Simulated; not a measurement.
As2Se: start and end of a relaxation

Recipe of this trial structure of As2Se: species swapped into a database cell of TeSe2 (C2, No. 5), with Se on the Te sites and As on the Se sites. Lengths were set from tabulated atomic sizes, so they are only a guess.

start.cif

```cif
data_structure
_symmetry_space_group_name_H-M 'P 1'
_symmetry_Int_Tables_number 1
_cell_length_a 4.3276
_cell_length_b 4.3276
_cell_length_c 4.9762
_cell_angle_alpha 91.397
_cell_angle_beta 91.397
_cell_angle_gamma 56.780
_cell_volume 77.93
loop_
_atom_site_label
_atom_site_type_symbol
_atom_site_fract_x
_atom_site_fract_y
_atom_site_fract_z
_atom_site_occupancy
As1 As 0.01409 0.76786 0.84024 1
As2 As 0.23214 0.98591 0.15976 1
Se1 Se 0.75378 0.24622 0.50000 1
```

All numbers below come from an electronic-structure code, DFT PBE, scalar-relativistic, plane waves, PAW. Cutoff 420 eV, Gaussian smearing, Γ-centred meshes. Cell and atoms relax first on a coarse mesh, the cell is then made exact in the group found at 0.06 to 0.08 Å, and last on a converged mesh; the steps can't lower the symmetry of their start. No spin polarisation.

end.cif

```cif
data_structure
_symmetry_space_group_name_H-M 'P 1'
_symmetry_Int_Tables_number 1
_cell_length_a 3.9374
_cell_length_b 3.9374
_cell_length_c 5.1601
_cell_angle_alpha 98.818
_cell_angle_beta 98.818
_cell_angle_gamma 57.306
_cell_volume 66.29
loop_
_atom_site_label
_atom_site_type_symbol
_atom_site_fract_x
_atom_site_fract_y
_atom_site_fract_z
_atom_site_occupancy
As1 As 0.63772 0.63772 0.86159 1
As2 As 0.36228 0.36228 0.13841 1
Se1 Se 0.00000 0.00000 0.50000 1
```

The symmetry goes from C2 (No. 5) to C2/m (No. 12). The volume per atom shrinks by 14.9 %, from 26.0 to 22.1 Å³. The shortest distance goes from 2.27 Å (As–As) to 2.57 Å (As–As). The end is written in a standard setting, so origin, axes and order of atoms can differ from the start's.

```json
{
 "Volume per atom": "22.10 Å³",
 "Density": "5.73 g/cm³",
 "Energy over the elements": "+0.08 eV/atom",
 "Gap on the 10×10×8 mesh of the 3-atom cell": "0 eV (a metal)"
}
```

The zero of energy is the elements' standard structures at the same level; no fitted shifts are applied. It can't be a ground state, since the elements alone are lower.

The last run used Gaussian smearing of 0.10 eV. The reference forms of As and Se are held partly by dispersion forces, which this level lacks. Symmetry constrained the relaxation, so the result can be a saddle point. Another cell of the same search, in P-3m1, lies 137 meV/atom lower, so this cell isn't the stable form at this level.

Cost: 3 of the runs behind this (PBE cell relaxation; inputs of 3 to 9 atoms) took 1.8 to 13 min of wall time each, on one thread of Intel Xeon at 2.5 GHz (Skylake/Cascade Lake). Launch command: `dft run input.yaml --threads 1 --pin off --max-ram 2560MiB --backend cpu --events-out ev --progress --plain --runs-dir out`. The hosts were shared, so the times are rough. The program was a development build.
